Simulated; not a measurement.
## AlPt₃: relaxed-ion elastic tensor

Method: DFT PBE, scalar-relativistic, plane waves, PAW. Settings: 420 eV plane-wave cutoff, Γ-centred 10×10×10 mesh, Gaussian smearing of 0.10 eV. No spin polarisation.

Equilibrium structure at this level:
```
Al Pt
1.0
     3.91915    0.00000    0.00000
     0.00000    3.91915    0.00000
     0.00000    0.00000    3.91915
Al Pt
1 3
Direct
  0.50000 0.50000 0.50000
  0.00000 0.00000 0.50000
  0.50000 0.00000 0.00000
  0.00000 0.50000 0.00000
```

The structure comes from a generated guess, relaxed at this level; another structure or a mixture of phases may lie lower. In a metal, frequencies and elastic constants depend on the k mesh and the smearing, soft modes and shear constants most. Spin–orbit coupling is left out, which matters for heavy elements.

Task: Give the relaxed-ion elastic constants (GPa, Voigt order xx yy zz yz xz xy, on the Cartesian axes of the cell above).

Result:
C11 = 328.3, C12 = 172.9, C13 = 172.9, C22 = 328.3, C23 = 172.9, C33 = 328.3, C44 = 111.8, C55 = 111.8, C66 = 111.8 GPa; the others vanish.

Task: Is the crystal stable against homogeneous strain?

Result: Yes: the least eigenvalue of the tensor is 111.8 GPa.

Task: And the moduli of a polycrystal (Hill averages)?

Result: B = 225 GPa, G = 97 GPa, E = 253 GPa, ν = 0.31.

Run time: the PBE elastic-constant run behind this (4 atoms in its input) took 36 s of wall time on one thread of Intel Xeon 6975P-C (Granite Rapids), with a peak memory of 0.62 GiB. The command was `dft run input.yaml --threads 1 --pin off --max-ram 2560MiB --backend cpu --events-out ev --progress --plain --runs-dir out`. The host was shared with other jobs. The program was a development build.
